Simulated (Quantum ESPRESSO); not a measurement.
# CuO (P-6m2) in Quantum ESPRESSO: settings compared

The runs below take CuO through projected density of states, with LDA, LDA+U.

All numbers are computed with Quantum ESPRESSO 7.5; they aren't measurements. Logs are shortened: lines on timing, memory, paths and dates and some standing lists are left out, and cuts for length are marked.

## (1) Starting point

It takes space group P-6m2 (No. 187, hexagonal). Conventional cell: a = 2.836 Å, b = 2.836 Å, c = 2.768 Å, α = 90.00°, β = 90.00°, γ = 120.00°. Cu (site symmetry -6m2) has 6 O at 2.14 Å as nearest neighbours. Around O (site symmetry -6m2) lie 6 Cu at 2.14 Å.

Measurements of this composition are mostly on another form, of space group No. 15.

## (2) Projected density of states, LDA

pw.in

```
&CONTROL
  calculation = 'scf'
  prefix = 'pwscf'
  outdir = './tmp'
  pseudo_dir = './pseudo'
  tprnfor = .true.
  tstress = .true.
  disk_io = 'low'
/
&SYSTEM
  ibrav = 0
  nat = 2
  ntyp = 2
  ecutwfc = 55
  ecutrho = 440
  nbnd = 15
  input_dft = 'pz'
  occupations = 'smearing'
  smearing = 'fd'
  degauss = 0.00367493
/
&ELECTRONS
  conv_thr = 4d-10
  electron_maxstep = 120
  mixing_beta = 0.5
/
ATOMIC_SPECIES
Cu    63.5460 Cu.paw.z_11.ld1.psl.v1.0.0-low.upf
O     15.9990 O.pbe-n-kjpaw_psl.0.1.UPF
CELL_PARAMETERS bohr
   5.3598776583    0.0000000000    0.0000000000
  -2.6799388197    4.6417902158    0.0000000000
   0.0000000000    0.0000000000    5.2309750363
ATOMIC_POSITIONS bohr
Cu     0.0000000000    0.0000000000    0.0000000000
O      2.6799388323    1.5472634053    2.6154875181
K_POINTS automatic
11 11 10 0 0 0
```

nscf.in

```
&CONTROL
  calculation = 'nscf'
  prefix = 'pwscf'
  outdir = './tmp'
  pseudo_dir = './pseudo'
  disk_io = 'low'
/
&SYSTEM
  ibrav = 0
  nat = 2
  ntyp = 2
  ecutwfc = 55
  ecutrho = 440
  nbnd = 15
  input_dft = 'pz'
  occupations = 'tetrahedra_opt'
/
&ELECTRONS
  conv_thr = 1d-08
  electron_maxstep = 120
  mixing_beta = 0.5
/
ATOMIC_SPECIES
Cu    63.5460 Cu.paw.z_11.ld1.psl.v1.0.0-low.upf
O     15.9990 O.pbe-n-kjpaw_psl.0.1.UPF
CELL_PARAMETERS bohr
   5.3598776583    0.0000000000    0.0000000000
  -2.6799388197    4.6417902158    0.0000000000
   0.0000000000    0.0000000000    5.2309750363
ATOMIC_POSITIONS bohr
Cu     0.0000000000    0.0000000000    0.0000000000
O      2.6799388323    1.5472634053    2.6154875181
K_POINTS automatic
17 17 15 0 0 0
```

projwfc.in

```
&PROJWFC
  prefix = 'pwscf'
  outdir = './tmp'
  filpdos = 'p'
  Emin = -5
  Emax = 20
  DeltaE = 0.05
/
```

Potentials or basis: SSSP 1.3 efficiency PBE.

Run with:

```sh
$ OMP_NUM_THREADS=1 pw.x -in pw.in > pw.out
$ OMP_NUM_THREADS=1 pw.x -in nscf.in > nscf.out
$ OMP_NUM_THREADS=1 projwfc.x -in projwfc.in > projwfc.out
```

pw.out:

```text
This program is part of the open-source Quantum ESPRESSO suite
     for quantum simulation of materials; please cite
         "P. Giannozzi et al., J. Phys.:Condens. Matter 21 395502 (2009);
         "P. Giannozzi et al., J. Phys.:Condens. Matter 29 465901 (2017);
         "P. Giannozzi et al., J. Chem. Phys. 152 154105 (2020);
     in publications or presentations arising from this work. More details at

     file Cu.paw.z_11.ld1.psl.v1.0.0-low.upf: wavefunction(s)  4S 3D renormalized
     file O.pbe-n-kjpaw_psl.0.1.UPF: wavefunction(s)  2P renormalized

     IMPORTANT: XC functional enforced from input :
     Exchange-correlation= PZ
                           (   1   1   0   0   0   0   0)
     Any further DFT definition will be discarded
     Please, verify this is what you really want

     Message from routine setup:
     using ibrav=0 with symmetry is DISCOURAGED, use correct ibrav instead

     G-vector sticks info
     --------------------
     sticks:   dense  smooth     PW     G-vecs:    dense   smooth      PW
     Sum         859     433    139                20213     7165    1279

     Using Slab Decomposition

     bravais-lattice index     =            0
     lattice parameter (alat)  =       5.3599  a.u.
     unit-cell volume          =     130.1437 (a.u.)^3
     number of atoms/cell      =            2
     number of atomic types    =            2
     number of electrons       =        17.00
     number of Kohn-Sham states=           15
     kinetic-energy cutoff     =      55.0000  Ry
     charge density cutoff     =     440.0000  Ry
     scf convergence threshold =      4.0E-10
     mixing beta               =       0.5000
     number of iterations used =            8  plain     mixing
     Exchange-correlation= PZ
                           (   1   1   0   0   0   0   0)

     celldm(1)=   5.359878  celldm(2)=   0.000000  celldm(3)=   0.000000
     celldm(4)=   0.000000  celldm(5)=   0.000000  celldm(6)=   0.000000

     crystal axes: (cart. coord. in units of alat)
               a(1) = (   1.000000   0.000000   0.000000 )
               a(2) = (  -0.500000   0.866025   0.000000 )
               a(3) = (   0.000000   0.000000   0.975950 )

     reciprocal axes: (cart. coord. in units 2 pi/alat)
               b(1) = (  1.000000  0.577350 -0.000000 )
               b(2) = (  0.000000  1.154701  0.000000 )
               b(3) = (  0.000000 -0.000000  1.024642 )

     PseudoPot. # 1 for Cu read from file:
     Cu.paw.z_11.ld1.psl.v1.0.0-low.upf
     Pseudo is Projector augmented-wave + core cor, Zval = 11.0
     Generated using &quot;atomic&quot; code by A. Dal Corso  v.6.3MaX
     Shape of augmentation charge: PSQ
     Using radial grid of 1199 points,  6 beta functions with:
                l(1) =   0
                l(2) =   0
                l(3) =   1
                l(4) =   1
                l(5) =   2
                l(6) =   2
     Q(r) pseudized with 0 coefficients

     PseudoPot. # 2 for O  read from file:
     O.pbe-n-kjpaw_psl.0.1.UPF
     Pseudo is Projector augmented-wave + core cor, Zval =  6.0
     Generated using "atomic" code by A. Dal Corso  v.5.0.99 svn rev. 10869
     Shape of augmentation charge: BESSEL
     Using radial grid of 1095 points,  4 beta functions with:
                l(1) =   0
                l(2) =   0
                l(3) =   1
                l(4) =   1
     Q(r) pseudized with 0 coefficients

     atomic species   valence    mass     pseudopotential
     Cu               11.00    63.54600     Cu( 1.00)
     O                 6.00    15.99900     O ( 1.00)

     12 Sym. Ops. (no inversion) found

   Cartesian axes

     site n.     atom                  positions (alat units)
         1        Cu     tau(   1) = (   0.0000000   0.0000000   0.0000000  )
         2        O      tau(   2) = (   0.5000000   0.2886751   0.4879752  )

     number of k points=    96  Fermi-Dirac smearing, width (Ry)=  0.0037
                       cart. coord. in units 2pi/alat
        k(    1) = (   0.0000000   0.0000000   0.0000000), wk =   0.0016529
        k(    2) = (   0.0000000   0.0000000   0.1024642), wk =   0.0033058
        k(    3) = (   0.0000000   0.0000000   0.2049284), wk =   0.0033058
        k(    4) = (   0.0000000   0.0000000   0.3073927), wk =   0.0033058
        k(    5) = (   0.0000000   0.0000000   0.4098569), wk =   0.0033058
        k(    6) = (   0.0000000   0.0000000  -0.5123211), wk =   0.0016529
[... 88 lines left out ...]
        k(   95) = (   0.2727273   0.5773503   0.4098569), wk =   0.0198347
        k(   96) = (   0.2727273   0.5773503  -0.5123211), wk =   0.0099174

     Dense  grid:    20213 G-vectors     FFT dimensions: (  36,  36,  36)

     Smooth grid:     7165 G-vectors     FFT dimensions: (  25,  25,  25)

     Initial potential from superposition of free atoms

     starting charge      16.9998, renormalised to      17.0000
     Starting wfcs are   13 randomized atomic wfcs +    2 random wfcs

     Self-consistent Calculation

     iteration #  1     ecut=    55.00 Ry     beta= 0.50
     Davidson diagonalization with overlap
     ethr =  1.00E-02,  avg # of iterations =  5.0

     total energy              =    -248.39271987 Ry
     estimated scf accuracy    <       0.47761379 Ry

     iteration #  2     ecut=    55.00 Ry     beta= 0.50
     Davidson diagonalization with overlap
     ethr =  2.81E-03,  avg # of iterations =  2.0

     total energy              =    -248.47595074 Ry
     estimated scf accuracy    <       1.30152922 Ry

     iteration #  3     ecut=    55.00 Ry     beta= 0.50
     Davidson diagonalization with overlap
     ethr =  2.81E-03,  avg # of iterations =  2.0

     total energy              =    -248.63995569 Ry
     estimated scf accuracy    <       0.00370402 Ry

     iteration #  4     ecut=    55.00 Ry     beta= 0.50
     Davidson diagonalization with overlap
     ethr =  2.18E-05,  avg # of iterations =  2.7

     total energy              =    -248.64041817 Ry
     estimated scf accuracy    <       0.00066860 Ry

     iteration #  5     ecut=    55.00 Ry     beta= 0.50
     Davidson diagonalization with overlap
     ethr =  3.93E-06,  avg # of iterations =  2.3

     total energy              =    -248.64047578 Ry
     estimated scf accuracy    <       0.00006000 Ry

     iteration #  6     ecut=    55.00 Ry     beta= 0.50
     Davidson diagonalization with overlap
     ethr =  3.53E-07,  avg # of iterations =  1.9

     total energy              =    -248.64048498 Ry
     estimated scf accuracy    <       0.00000139 Ry

     iteration #  7     ecut=    55.00 Ry     beta= 0.50
     Davidson diagonalization with overlap
     ethr =  8.18E-09,  avg # of iterations =  3.1

     total energy              =    -248.64048542 Ry
     estimated scf accuracy    <       0.00000045 Ry

     iteration #  8     ecut=    55.00 Ry     beta= 0.50
     Davidson diagonalization with overlap
     ethr =  2.63E-09,  avg # of iterations =  1.5

     total energy              =    -248.64048550 Ry
     estimated scf accuracy    <       0.00000017 Ry

     iteration #  9     ecut=    55.00 Ry     beta= 0.50
     Davidson diagonalization with overlap
     ethr =  9.99E-10,  avg # of iterations =  1.0

     total energy              =    -248.64048552 Ry
     estimated scf accuracy    <          1.8E-09 Ry

     iteration # 10     ecut=    55.00 Ry     beta= 0.50
     Davidson diagonalization with overlap
     ethr =  1.07E-11,  avg # of iterations =  2.5

     total energy              =    -248.64048552 Ry
     estimated scf accuracy    <          1.2E-09 Ry

     iteration # 11     ecut=    55.00 Ry     beta= 0.50
     Davidson diagonalization with overlap
     ethr =  7.10E-12,  avg # of iterations =  1.1

     End of self-consistent calculation

          k = 0.0000 0.0000 0.0000 (   889 PWs)   bands (ev):

    -9.3016   6.0791   6.0791   6.4514   7.0425   7.9008   7.9008   9.5531
     9.5531  10.7245  24.7117  26.1034  26.1034  28.0497  30.6732

          k = 0.0000 0.0000 0.1025 (   889 PWs)   bands (ev):

    -9.2165   5.7271   6.1223   6.1223   7.2112   7.8236   7.8236   9.5755
     9.5755  11.3278  23.9981  26.3268  26.3268  28.6138  30.9944

          k = 0.0000 0.0000 0.2049 (   888 PWs)   bands (ev):

    -8.9823   4.4014   6.2334   6.2334   7.4849   7.6541   7.6541   9.6024
     9.6024  12.5575  22.4141  26.9879  26.9879  29.9927  31.7453

          k = 0.0000 0.0000 0.3074 (   906 PWs)   bands (ev):

    -8.6659   3.1219   6.3575   6.3575   7.5078   7.5078   7.8058   9.5820
     9.5820  13.9257  20.5548  28.0516  28.0516  31.5131  32.8371

          k = 0.0000 0.0000 0.4099 (   918 PWs)   bands (ev):

    -8.3824   2.2079   6.4320   6.4320   7.4530   7.4530   8.0734   9.5254
     9.5254  15.3621  18.7022  29.4062  29.4062  32.1438  32.1438

          k = 0.0000 0.0000-0.5123 (   912 PWs)   bands (ev):

    -8.2660   1.8741   6.4504   6.4504   7.4515   7.4515   8.1785   9.4939
     9.4939  16.7085  17.1938  30.3608  30.3608  31.9301  31.9301

          k = 0.0000 0.1050 0.0000 (   895 PWs)   bands (ev):

    -9.2138   5.7655   6.1260   6.5147   6.7755   7.8916   8.2221   9.1127
     9.4699  11.4008  24.7191  24.9439  26.2158  27.9108  31.9455

          k = 0.0000 0.1050 0.1025 (   892 PWs)   bands (ev):

    -9.1309   5.7012   5.8597   6.1592   7.0644   7.8147   8.0788   9.2243
     9.5096  11.9012  24.0759  25.0544  26.4051  28.4220  32.2573

          k = 0.0000 0.1050 0.2049 (   894 PWs)   bands (ev):

    -8.9028   4.4577   5.9857   6.2390   7.3001   7.6551   7.8922   9.3393
     9.5772  12.9996  22.5003  25.5889  26.9524  29.5967  32.8428

          k = 0.0000 0.1050 0.3074 (   901 PWs)   bands (ev):

    -8.5955   3.2238   6.1637   6.3132   7.3953   7.5348   7.9230   9.3544
     9.6052  14.2630  20.6699  26.4511  27.7749  30.5763  32.8029

          k = 0.0000 0.1050 0.4099 (   906 PWs)   bands (ev):

    -8.3210   2.3372   6.2868   6.3419   7.3875   7.5047   8.1197   9.2984
     9.5893  15.5848  18.8921  27.5636  28.6366  30.2372  32.2654

          k = 0.0000 0.1050-0.5123 (   902 PWs)   bands (ev):

    -8.2087   2.0128   6.3244   6.3437   7.3906   7.5107   8.2174   9.2591
     9.5744  16.6548  17.6477  28.4783  29.0373  29.4557  32.2174

          k = 0.0000 0.2099 0.0000 (   899 PWs)   bands (ev):

    -8.9688   4.9849   6.2575   6.3718   6.6520   7.8669   8.6305   8.7717
     9.2481  12.5016  22.8100  25.0850  26.4570  27.5818  32.7502

          k = 0.0000 0.2099 0.1025 (   898 PWs)   bands (ev):

    -8.8919   5.0323   5.7749   6.2562   6.9115   7.7998   8.4272   8.8698
     9.3314  12.9394  22.8695  24.4667  26.5438  27.8299  33.2074
[... 363 lines left out ...]
    -7.7706   3.7796   4.8028   5.1824   7.3648   8.0382   8.2921   8.5449
     9.6051  16.9390  18.9650  22.0506  24.6441  27.1435  33.3024

          k = 0.2727 0.4724 0.3074 (   887 PWs)   bands (ev):

    -7.6011   4.0192   4.3835   5.0753   7.4118   8.1099   8.2918   8.8976
     9.5737  16.3918  18.6107  22.6286  23.5805  25.6966  34.4207

          k = 0.2727 0.4724 0.4099 (   894 PWs)   bands (ev):

    -7.4561   3.9395   4.0727   5.3172   7.4521   8.1025   8.2813   8.9508
     9.9564  15.7067  18.2297  22.1547  24.0185  24.9464  34.9788

          k = 0.2727 0.4724-0.5123 (   892 PWs)   bands (ev):

    -7.3986   3.7653   4.0655   5.4659   7.4609   8.1202   8.2460   8.9520
    10.1671  15.3957  18.0542  21.8917  24.3758  24.6756  35.0446

          k = 0.2727 0.5774 0.0000 (   908 PWs)   bands (ev):

    -7.8723   3.4956   4.7190   5.7055   7.5618   7.6703   8.0212   8.1392
    10.2002  18.0438  18.7692  20.5485  27.8793  31.2757  31.4970

          k = 0.2727 0.5774 0.1025 (   899 PWs)   bands (ev):

    -7.8264   3.6113   4.6676   5.5271   7.4409   7.9812   8.0558   8.1617
    10.0207  17.9927  18.6833  20.8240  26.6661  28.9517  32.9309

          k = 0.2727 0.5774 0.2049 (   885 PWs)   bands (ev):

    -7.7026   3.8807   4.6091   5.0615   7.4250   8.1091   8.1666   8.5598
     9.6618  17.5396  18.4579  21.6846  24.7609  26.9589  33.8202

          k = 0.2727 0.5774 0.3074 (   884 PWs)   bands (ev):

    -7.5416   4.0093   4.4880   4.8309   7.4679   8.1055   8.2197   9.1348
     9.4623  16.6935  18.0216  22.8024  23.3105  25.6661  34.5665

          k = 0.2727 0.5774 0.4099 (   888 PWs)   bands (ev):

    -7.4041   3.9487   4.0483   5.2366   7.5099   8.0754   8.2309   9.1668
     9.9101  15.8480  17.5121  22.3223  23.9057  24.9932  34.8651

          k = 0.2727 0.5774-0.5123 (   888 PWs)   bands (ev):

    -7.3496   3.8392   3.9548   5.4287   7.5255   8.0669   8.2173   9.1409
    10.1740  15.4794  17.2778  22.0450  24.3074  24.7807  34.8542

     the Fermi energy is     9.6715 ev

!    total energy              =    -248.64048552 Ry
     total all-electron energy =     -3454.367144 Ry
     estimated scf accuracy    <          7.9E-12 Ry
     smearing contrib. (-TS)   =      -0.00175186 Ry
     internal energy E=F+TS    =    -248.63873367 Ry

     The total energy is F=E-TS. E is the sum of the following terms:
     one-electron contribution =     -33.89309200 Ry
     hartree contribution      =      37.57169326 Ry
     xc contribution           =     -51.14548642 Ry
     ewald contribution        =    -107.07307456 Ry
     one-center paw contrib.   =     -94.09877396 Ry

     convergence has been achieved in  11 iterations

     Forces acting on atoms (cartesian axes, Ry/au):

     atom    1 type  1   force =     0.00000000    0.00000000    0.00000000
     atom    2 type  2   force =     0.00000000    0.00000000    0.00000000

     Total force =     0.000000     Total SCF correction =     0.000000

     Computing stress (Cartesian axis) and pressure

          total   stress  (Ry/bohr**3)                   (kbar)     P=     -165.17
  -0.00082587   0.00000000   0.00000000         -121.49        0.00        0.00
   0.00000000  -0.00082587   0.00000000            0.00     -121.49        0.00
   0.00000000   0.00000000  -0.00171665            0.00        0.00     -252.53

=------------------------------------------------------------------------------=
   JOB DONE.
=------------------------------------------------------------------------------=
```

Wall time 49 s (1 thread of Intel Xeon Platinum 8259CL at 2.50GHz (Skylake/Cascade Lake), shared host); peak memory 0.13 GiB.

Results:

```
Free energy            : -3382.9261 eV
Pressure               : -16.5 GPa
Band gap on the k mesh : none (metal or under the smearing width)
Loewdin charges        : Cu +0.41; O -0.39 e
```

States per cell in windows of 0.5 eV (zero at the Fermi level; states under -8 eV left out):
| from (eV) | total | Cu#1 d wfc3 | O#2 p wfc2 | Cu#1 p wfc2 | Cu#1 s wfc1 | O#2 s wfc1 |
| --- | --- | --- | --- | --- | --- | --- |
| -8.0 | 0.01 | 0.00 | 0.01 | 0.00 | 0.00 | 0.00 |
| -7.5 | 0.06 | 0.01 | 0.04 | 0.00 | 0.01 | 0.00 |
| -7.0 | 0.24 | 0.03 | 0.15 | 0.02 | 0.04 | 0.00 |
| -6.5 | 0.64 | 0.10 | 0.41 | 0.05 | 0.07 | 0.01 |
| -6.0 | 0.84 | 0.19 | 0.52 | 0.06 | 0.05 | 0.01 |
| -5.5 | 0.61 | 0.14 | 0.39 | 0.05 | 0.02 | 0.01 |
| -5.0 | 0.63 | 0.18 | 0.38 | 0.05 | 0.01 | 0.01 |
| -4.5 | 1.13 | 0.42 | 0.64 | 0.05 | 0.01 | 0.01 |
| -4.0 | 1.19 | 0.54 | 0.61 | 0.03 | 0.01 | 0.00 |
| -3.5 | 0.61 | 0.30 | 0.31 | 0.01 | 0.00 | 0.00 |
| -3.0 | 0.59 | 0.52 | 0.05 | 0.01 | 0.00 | 0.00 |
| -2.5 | 1.43 | 1.35 | 0.04 | 0.04 | 0.01 | 0.00 |
| -2.0 | 2.37 | 2.26 | 0.06 | 0.01 | 0.01 | 0.03 |
| -1.5 | 2.33 | 2.00 | 0.23 | 0.03 | 0.02 | 0.04 |
| -1.0 | 1.28 | 0.87 | 0.35 | 0.03 | 0.01 | 0.02 |
| -0.5 | 1.21 | 0.64 | 0.54 | 0.02 | 0.01 | 0.01 |
| 0.0 | 0.95 | 0.48 | 0.46 | 0.01 | 0.00 | 0.00 |
| 0.5 | 0.07 | 0.03 | 0.04 | 0.00 | 0.00 | 0.00 |
| 1.0 | 0.00 | 0.00 | 0.00 | 0.00 | 0.00 | 0.00 |
| 1.5 | 0.01 | 0.00 | 0.00 | 0.00 | 0.00 | 0.00 |
| 2.0 | 0.02 | 0.00 | 0.00 | 0.00 | 0.01 | 0.01 |
| 2.5 | 0.03 | 0.00 | 0.01 | 0.01 | 0.01 | 0.01 |
| 3.0 | 0.04 | 0.00 | 0.01 | 0.01 | 0.01 | 0.01 |
| 3.5 | 0.06 | 0.00 | 0.02 | 0.02 | 0.01 | 0.01 |
| 4.0 | 0.08 | 0.00 | 0.02 | 0.02 | 0.01 | 0.02 |
| 4.5 | 0.11 | 0.00 | 0.03 | 0.03 | 0.02 | 0.02 |
| 5.0 | 0.22 | 0.01 | 0.04 | 0.07 | 0.07 | 0.02 |
| 5.5 | 0.42 | 0.01 | 0.07 | 0.15 | 0.14 | 0.03 |
| 6.0 | 0.55 | 0.02 | 0.12 | 0.19 | 0.19 | 0.03 |
| 6.5 | 0.26 | 0.01 | 0.05 | 0.11 | 0.07 | 0.01 |
| 7.0 | 0.10 | 0.00 | 0.02 | 0.06 | 0.02 | 0.01 |
| 7.5 | 0.07 | 0.00 | 0.01 | 0.04 | 0.02 | 0.00 |

Caveat: the potentials were made for another functional, which shifts forces and pressure; an odd number of electrons without spin polarisation forces a metal; a magnetic or distorted state may lie lower; the run has no spin polarisation; semilocal functionals often make such compounds metallic where correlation or magnetic order opens a gap, which also shifts bond lengths. With open d or f shells a metallic result of LDA can be an artefact of self-interaction; +U or a hybrid may open a gap.

(Continued in part 2 of 3.)
